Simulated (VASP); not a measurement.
# AlAs in VASP 6.6.1, single-point calculation

INCAR

```
LWAVE = .FALSE.
EDIFF = 1E-7
BMIX = 0.0001
IBRION = -1
ISMEAR = -1
SIGMA = 0.02
PREC = Accurate
IMIX = 1
NSW = 0
ISIF = 2
GGA = PE
LREAL = .FALSE.
NBANDS = 11
LCHARG = .FALSE.
NELM = 66
ENCUT = 520
AMIX = 3
LASPH = .TRUE.
```

KPOINTS

```
KPOINTS created by Atomic Simulation Environment
0
Gamma
8 8 8
0 0 0
```

POSCAR

```
Al As
 1.0000000000000000
     0.0000000000000000    2.8389246376999999    2.8105353913000002
     2.8389246376999999    0.0000000000000000    2.8105353913000002
     2.8389246376999999    2.8389246376999999    0.0000000000000000
 Al  As
   1   1
Cartesian
  0.0000000000000000  0.0000000000000000  0.0000000000000000
  1.4194623188499997  1.4194623188499997  1.4052676956500001
```

The recommended PBE PAW datasets give the neutral cell 8 valence electrons.

Command

```
mpirun -np 1 vasp_std
```

Problem. How does this run end, and what does it give?

Solution. VASP stopped with an error.

OSZICAR

```
N       E                     dE             d eps       ncg     rms          rms(c)
DAV:   1     0.143130153113E+02    0.14313E+02   -0.29322E+03  1298   0.541E+02
DAV:   2    -0.850695778723E+01   -0.22820E+02   -0.21984E+02  1680   0.886E+01
DAV:   3    -0.958654780762E+01   -0.10796E+01   -0.10770E+01  1651   0.187E+01
DAV:   4    -0.959510980393E+01   -0.85620E-02   -0.85613E-02  1527   0.196E+00
DAV:   5    -0.959526004807E+01   -0.15024E-03   -0.15024E-03  1619   0.260E-01    0.323E+00
DAV:   6    -0.130464784608E+02   -0.34512E+01   -0.24001E+01  1382   0.189E+01    0.919E+00
DAV:   7    -0.919850187678E+02   -0.78939E+02   -0.45750E+02  1811   0.800E+01    0.370E+01
DAV:   8    -0.140967594108E+04   -0.13177E+04   -0.71388E+03  1778   0.341E+02    0.105E+02
DAV:   9    -0.951319779358E+04   -0.81035E+04   -0.28892E+04  2596   0.529E+02    0.350E+02
DAV:  10    -0.468899479413E+05   -0.37377E+05   -0.70451E+04  2005   0.177E+03    0.889E+02
DAV:  11    -0.207436294356E+06   -0.16055E+06   -0.16830E+05  2596   0.251E+03    0.187E+03
```

Standard output (part)

```
POSCAR found type information on POSCAR AlAs
 POSCAR found :  2 types and       2 ions
 LDA part: xc-table for (Slater+PW92), standard interpolation
 POSCAR, INCAR and KPOINTS ok, starting setup
 WAVECAR not read
 entering main loop
|     EEEEEEE  RRRRRR   RRRRRR   OOOOOOO  RRRRRR      ###     ###     ###     |
|     E        R     R  R     R  O     O  R     R     ###     ###     ###     |
|     E        R     R  R     R  O     O  R     R     ###     ###     ###     |
|     EEEEE    RRRRRR   RRRRRR   O     O  RRRRRR       #       #       #      |
|     E        R    R   R    R   O     O  R    R      ###     ###     ###     |
|     EEEEEEE  R     R  R     R  OOOOOOO  R     R     ###     ###     ###     |
|     ERROR FEXCP: supplied Exchange-correletion table                        |
|      is too small, maximal index : 4154                                     |
|       ---->  I REFUSE TO CONTINUE WITH THIS SICK JOB ... BYE!!! <----       |
```

The fault: mixing far too strong.

The VASP run behind this (2 atoms in its input) lasted 21 s of wall time on one MPI rank of Intel Xeon Platinum 8488C. The host was shared with other jobs.
